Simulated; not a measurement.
Method: DFT PBE, scalar-relativistic, plane waves, PAW, and for the lanthanide a 4f-in-core norm-conserving potential. Cutoff 630 eV, Γ-centred meshes of about 0.25 Å⁻¹ or finer for metals and 0.3 Å⁻¹ for insulators (2π included), Gaussian smearing. No spin polarisation.

These are static total energies at zero pressure.

Compare these two cells of Dy3GaS2, each relaxed at this level.

A.

```xyz
6
Lattice="3.7825 0.0000 0.0000 -1.8913 3.2758 0.0000 0.0000 0.0000 11.1364" Properties=species:S:1:pos:R:3 pbc="T T T"
Dy    0.0000    2.1838    7.5953
Dy    0.0000    2.1838    3.5411
Dy    0.0000    2.1838    0.0000
Ga    1.8913    1.0919    5.5682
S     0.0000    0.0000    9.3648
S     0.0000    0.0000    1.7716
```

B.

```xyz
6
Lattice="3.8649 0.0000 0.0000 -1.9324 3.3471 0.0000 0.0000 0.0000 10.3965" Properties=species:S:1:pos:R:3 pbc="T T T"
Dy    1.9324    1.1157    8.4666
Dy    0.0000    2.2314    1.9299
Dy    0.0000    0.0000    5.1983
Ga    0.0000    0.0000    0.0000
S     1.9324    1.1157    3.5795
S     0.0000    2.2314    6.8170
```

Question: Which form is favoured at zero pressure, and by what margin per atom?

Answer: B is lower, by 124 meV/atom. A has space group P-6m2 (No. 187), 23.0 Å³/atom and no gap on its mesh; B has space group P-3m1 (No. 164), 22.4 Å³/atom and no gap. Counting S atoms around Dy and Ga (those within 1.25 times the shortest such distance or 1.15 times the sum of covalent radii, 1.27 where that leaves under three; the shortest distance is added where it exceeds 1.18 times the sum of covalent radii; a slash parts the counts of unlike sites), A has Dy 3/6, Ga 6 from 4.4 Å and B has Dy 3/6, Ga 6 from 4.2 Å. In A, Dy on a site of symmetry 3m is surrounded by 3 S at 2.81 Å, 3 Ga at 2.98 Å, 1 Dy at 3.54 Å, 6 Dy at 3.78 Å and 1 Dy at 4.05 Å; Ga is surrounded by 6 Dy at 2.98 Å; S is surrounded by 6 Dy at 2.81 Å; 1 more site not described. In B, around Dy on a site of symmetry 3m lie 3 S at 2.77 Å, 3 Ga at 2.95 Å and 9 Dy at 3.86–3.96 Å; Ga is surrounded by 6 Dy at 2.95 Å; S has 6 Dy at 2.76–2.77 Å; 1 more site not described. Both come from trial cells of a structure search.

With atoms moved at random, B came back. A had no clear such test and can be a saddle point.

The lanthanide is trivalent by construction, without f bands, f moments or other valences.

Wall times, where recorded: PBE cell relaxation (2 runs, 6 atoms), 2.9 to 5 min each on one thread; PBE phonon run, 13 min on 3 threads. They ran on Arm Neoverse V2. Launch command of the longest: `dft run input.yaml --threads 3 --pin off --max-ram 8448MiB --backend cpu --events-out ev --progress --plain --runs-dir out`. Each time covers all that its run computed. The hosts were shared, and the program was a development build.
